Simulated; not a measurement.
# Pd45 slab, HPd45 slab: relaxing the atoms and phonons

The task, for Pd45 slab, HPd45 slab: 5 runs in a chain (relaxing the atoms and phonons).

Program: an electronic-structure code. Level of theory: DFT r2SCAN, scalar-relativistic, plane waves, PAW. These are calculated values, not measurements.

## (1) The system as given

Symmetry: P-3m1, No. 164, trigonal system. The conventional cell has a = 2.758 Å, b = 2.758 Å, c = 22.007 Å, α = 90.00°, β = 90.00°, γ = 120.00°. Pd (site symmetry 3m) has 9 Pd at 2.76 Å in its first shell of neighbours. Pd (site symmetry 3m) has 12 Pd at 2.76 Å in its first shell of neighbours. Pd (site symmetry -3m) has 12 Pd at 2.76 Å in its first shell of neighbours.

Coordinates:

```xyz
45
Lattice="8.2731 0.0000 0.0000 4.1366 7.1648 0.0000 0.0000 0.0000 22.0067" Properties=species:S:1:pos:R:3 pbc="T T T"
Pd    0.0000    1.5922    5.0000
Pd    2.7577    1.5922    5.0000
Pd    5.5154    1.5922    5.0000
Pd    1.3789    3.9804    5.0000
Pd    4.1366    3.9804    5.0000
Pd    6.8943    3.9804    5.0000
Pd    2.7577    6.3687    5.0000
Pd    5.5154    6.3687    5.0000
Pd    8.2731    6.3687    5.0000
Pd    0.0000    0.0000    7.2517
Pd    2.7577    0.0000    7.2517
Pd    5.5154    0.0000    7.2517
Pd    1.3789    2.3883    7.2517
Pd    4.1366    2.3883    7.2517
Pd    6.8943    2.3883    7.2517
Pd    2.7577    4.7765    7.2517
Pd    5.5154    4.7765    7.2517
Pd    8.2731    4.7765    7.2517
Pd    1.3789    0.7961    9.5033
Pd    4.1366    0.7961    9.5033
Pd    6.8943    0.7961    9.5033
Pd    2.7577    3.1843    9.5033
Pd    5.5154    3.1843    9.5033
Pd    8.2731    3.1843    9.5033
Pd    4.1366    5.5726    9.5033
Pd    6.8943    5.5726    9.5033
Pd    9.6520    5.5726    9.5033
Pd    0.0000    1.5922   11.7550
Pd    2.7577    1.5922   11.7550
Pd    5.5154    1.5922   11.7550
Pd    1.3789    3.9804   11.7550
Pd    4.1366    3.9804   11.7550
Pd    6.8943    3.9804   11.7550
Pd    2.7577    6.3687   11.7550
Pd    5.5154    6.3687   11.7550
Pd    8.2731    6.3687   11.7550
Pd    0.0000    0.0000   14.0067
Pd    2.7577    0.0000   14.0067
Pd    5.5154    0.0000   14.0067
Pd    1.3789    2.3883   14.0067
Pd    4.1366    2.3883   14.0067
Pd    6.8943    2.3883   14.0067
Pd    2.7577    4.7765   14.0067
Pd    5.5154    4.7765   14.0067
Pd    8.2731    4.7765   14.0067
```

## (2) Relaxing the atoms: Pd45 slab, no spin

input.yaml reads:

```yaml
crystal:
  lattice:
    - [8.2731493399, 0.0, 0.0]
    - [4.1365746699, 7.1647574976, 0.0]
    - [0.0, 0.0, 22.0066641994]
  atoms:
    - { symbol: Pd, position: [-0.1111111111, 0.2222222222, 0.2272039031] }
    - { symbol: Pd, position: [0.2222222222, 0.2222222222, 0.2272039031] }
    - { symbol: Pd, position: [0.5555555556, 0.2222222222, 0.2272039031] }
    - { symbol: Pd, position: [-0.1111111111, 0.5555555556, 0.2272039031] }
    - { symbol: Pd, position: [0.2222222222, 0.5555555556, 0.2272039031] }
    - { symbol: Pd, position: [0.5555555556, 0.5555555556, 0.2272039031] }
    - { symbol: Pd, position: [-0.1111111111, 0.8888888889, 0.2272039031] }
    - { symbol: Pd, position: [0.2222222222, 0.8888888889, 0.2272039031] }
    - { symbol: Pd, position: [0.5555555556, 0.8888888889, 0.2272039031] }
    - { symbol: Pd, position: [0.0, 0.0, 0.3295213661] }
    - { symbol: Pd, position: [0.3333333333, 0.0, 0.3295213661] }
    - { symbol: Pd, position: [0.6666666667, 0.0, 0.3295213661] }
    - { symbol: Pd, position: [0.0, 0.3333333333, 0.3295213661] }
    - { symbol: Pd, position: [0.3333333333, 0.3333333333, 0.3295213661] }
    - { symbol: Pd, position: [0.6666666667, 0.3333333333, 0.3295213661] }
    - { symbol: Pd, position: [0.0, 0.6666666667, 0.3295213661] }
    - { symbol: Pd, position: [0.3333333333, 0.6666666667, 0.3295213661] }
    - { symbol: Pd, position: [0.6666666667, 0.6666666667, 0.3295213661] }
    - { symbol: Pd, position: [0.1111111111, 0.1111111111, 0.4318388291] }
    - { symbol: Pd, position: [0.4444444444, 0.1111111111, 0.4318388291] }
    - { symbol: Pd, position: [0.7777777778, 0.1111111111, 0.4318388291] }
    - { symbol: Pd, position: [0.1111111111, 0.4444444444, 0.4318388291] }
    - { symbol: Pd, position: [0.4444444444, 0.4444444444, 0.4318388291] }
    - { symbol: Pd, position: [0.7777777778, 0.4444444444, 0.4318388291] }
    - { symbol: Pd, position: [0.1111111111, 0.7777777778, 0.4318388291] }
    - { symbol: Pd, position: [0.4444444444, 0.7777777778, 0.4318388291] }
    - { symbol: Pd, position: [0.7777777778, 0.7777777778, 0.4318388291] }
    - { symbol: Pd, position: [-0.1111111111, 0.2222222222, 0.5341562921] }
    - { symbol: Pd, position: [0.2222222222, 0.2222222222, 0.5341562921] }
    - { symbol: Pd, position: [0.5555555556, 0.2222222222, 0.5341562921] }
    - { symbol: Pd, position: [-0.1111111111, 0.5555555556, 0.5341562921] }
    - { symbol: Pd, position: [0.2222222222, 0.5555555556, 0.5341562921] }
    - { symbol: Pd, position: [0.5555555556, 0.5555555556, 0.5341562921] }
    - { symbol: Pd, position: [-0.1111111111, 0.8888888889, 0.5341562921] }
    - { symbol: Pd, position: [0.2222222222, 0.8888888889, 0.5341562921] }
    - { symbol: Pd, position: [0.5555555556, 0.8888888889, 0.5341562921] }
    - { symbol: Pd, position: [0.0, 0.0, 0.6364737551] }
    - { symbol: Pd, position: [0.3333333333, 0.0, 0.6364737551] }
    - { symbol: Pd, position: [0.6666666667, 0.0, 0.6364737551] }
    - { symbol: Pd, position: [0.0, 0.3333333333, 0.6364737551] }
    - { symbol: Pd, position: [0.3333333333, 0.3333333333, 0.6364737551] }
    - { symbol: Pd, position: [0.6666666667, 0.3333333333, 0.6364737551] }
    - { symbol: Pd, position: [0.0, 0.6666666667, 0.6364737551] }
    - { symbol: Pd, position: [0.3333333333, 0.6666666667, 0.6364737551] }
    - { symbol: Pd, position: [0.6666666667, 0.6666666667, 0.6364737551] }
scf:
  occupations: { method: methfessel_paxton, width: 0.1 }
output:
  forces: true
  stress: false
  eigenvalues: true
hamiltonian:
  xc: r2scan
kpoints:
  mp_grid: { grid: [5, 5, 1] }
relax:
  f_tol: 0.02
  adjacent_minimum: "off"
  constraints:
    - { sites: [0, 1, 2, 3, 4, 5, 6, 7, 8, 9, 10, 11, 12, 13, 14, 15, 16, 17] }
```

Launch:

```bash
$ dft run input.yaml --threads 8 --pin off --max-ram 16384MiB --backend cpu --events-out ev --progress --plain --runs-dir out
```

Log, cut to the lines that bear on the results:

```text
Warning: crystal.symmetry: narrowed to the stabiliser of the relax constraints — unitary ops 108 → 54; lowered at sites 0, 1, 2, 3, 4, 5, 6, 7, 8, 9, 10, 11, 12, 13, 14, 15, 16, 17, 27, 28, 29, 30, 31, 32, 33, 34, 35, 36, 37, 38, 39, 40, 41, 42, 43, 44 (the operations that carried what is [...]
Warning: RAYON_NUM_THREADS=8 ignored (pool sized by the plan → 8); use --threads N
[...]
Pseudopotentials: kind: paw
Pseudopotential: Pd, paw, valence charge 18, recommended cutoff 500 eV (meta_gga), Pd.paw
Functional definition: r2SCAN
[...]
Crystal: 45 atoms, lattice volume = 1304.447 Å³
Basis set: ecut = 500 eV, 32973 PW (Γ), exchange–correlation on 256×256×648 points (64 copies of the dense FFT grid, shifted against one another)
Bands: 486, of which v1, the nominal top of the filled ones, is band 405 counted from 1 (404 counted from 0)
Symmetry: 54 space group operations
[...]
    - { symbol: Pd, position: [0.22222222222222215, 0.8888888888888888, 0.5339575410855331] }
    - { symbol: Pd, position: [0.5555555555555554, 0.8888888888888888, 0.5339575410855331] }
    - { symbol: Pd, position: [-3.295520672863004e-18, -3.391396293251455e-18, 0.6369607292001503] }
    - { symbol: Pd, position: [0.33333333333333326, -3.391396292847559e-18, 0.6369607292001503] }
    - { symbol: Pd, position: [0.6666666666666665, -3.391396292847559e-18, 0.6369607292001503] }
    - { symbol: Pd, position: [-2.7755575615628914e-17, 0.3333333333333333, 0.6369607292001503] }
    - { symbol: Pd, position: [0.3333333333333332, 0.3333333333333333, 0.6369607292001503] }
    - { symbol: Pd, position: [0.6666666666666665, 0.3333333333333333, 0.6369607292001503] }
    - { symbol: Pd, position: [-5.551115123125783e-17, 0.6666666666666666, 0.6369607292001503] }
    - { symbol: Pd, position: [0.3333333333333332, 0.6666666666666666, 0.6369607292001503] }
    - { symbol: Pd, position: [0.6666666666666664, 0.6666666666666666, 0.6369607292001503] }
```

It took 2.8 min on 8 threads of AMD EPYC 9R45 (Zen 5), shared host; peak memory 10 GiB.

Step by step:

```
step  E - E(step 1) (eV/cell)  largest force component (eV/Å)
   1                   0.0000                          0.0892
   2                  -0.0042                          0.0450
   3                  -0.0056                          0.0009
```

Step 1 is the start.

Atoms 1, 2, 3, 4, 5, 6, 7, 8, 9, 10, 11, 12, 13, 14, 15, 16, 17, 18 (counted from 1; the input counts from 0) are held at their places.

(Continued in part 2 of 3.)
